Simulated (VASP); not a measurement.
# AuBr: screened Coulomb integrals of an active space by constrained RPA, by functional

AuBr, molecule in box, 2 atoms in the cell.

| Functional | Screened Coulomb integral, mean over all pairs of target states (eV) | Bare Coulomb integral, mean over all pairs (eV) | Time (s) |
|---|---|---|---|
| PBE | 6.77 | 8.53 | 86 |
| LDA | 6.80 | 8.56 | 66 |
| r2SCAN | 6.93 | 8.59 | 272 |
| PBE0 | 6.94 | 8.41 | 186 |

Limits: bands 8 and 9 have equal energies, and equal levels are mixed arbitrarily, so single integrals with them aren't fixed.

## Input of the first row

INCAR.step1:
```
ENCUT = 350 ; PREC = Accurate
ISMEAR = -1 ; SIGMA = 0.02
LASPH = T ; EDIFF = 1E-7
GGA = PE ; ALGO = Normal
NELM = 150 ; LWAVE = T
LCHARG = F
```

INCAR.step2, as INCAR.step1 but for:
```
- NELM = 150
+ NELM = 40
+ NELMIN = 12
+ NBANDS = 330
+ LOPTICS = T
```

INCAR.step3:
```
ENCUT = 350 ; PREC = Accurate
ISMEAR = -1 ; SIGMA = 0.02
LASPH = T ; GGA = PE
ALGO = CRPA ; NBANDS = 336
ENCUTGW = 80 ; PRECFOCK = Fast
LOCALIZED_BASIS = BLOCH ; LWAVE = F
LCHARG = F ; NCRPA_BANDS = 8 9 10
NTARGET_STATES = 8 9 10
```

KPOINTS:
```
k-points
0
Gamma
  1 1 1
```

POSCAR:
```
AuBr
1.0
   11.0000000000      0.0000000000      0.0000000000
    0.0000000000      9.7100000000      0.0000000000
    0.0000000000      0.0000000000     10.0100000000
Br Au
1 1
Direct
    0.5909454500      0.4634603500      0.5503746300
    0.4090545500      0.5365396500      0.4496253700
```

Commands (each step's output is kept before the next begins):
```
cat potpaw_PBE.64/Br_GW/POTCAR potpaw_PBE.64/Au_GW/POTCAR > POTCAR
cp INCAR.step1 INCAR
mpirun -np 8 vasp_std > vasp.out
cp INCAR.step2 INCAR
mpirun -np 8 vasp_std > vasp.out
cp INCAR.step3 INCAR
mpirun -np 8 vasp_std > vasp.out
```

Changes of the last row against the first:
```
(all steps)
+ LHFCALC = True
+ AEXX = 0.25
```

VASP 6.6.1 took 86 s on 8 cores (Intel Xeon Platinum 8488C (Sapphire Rapids)), a shared host.
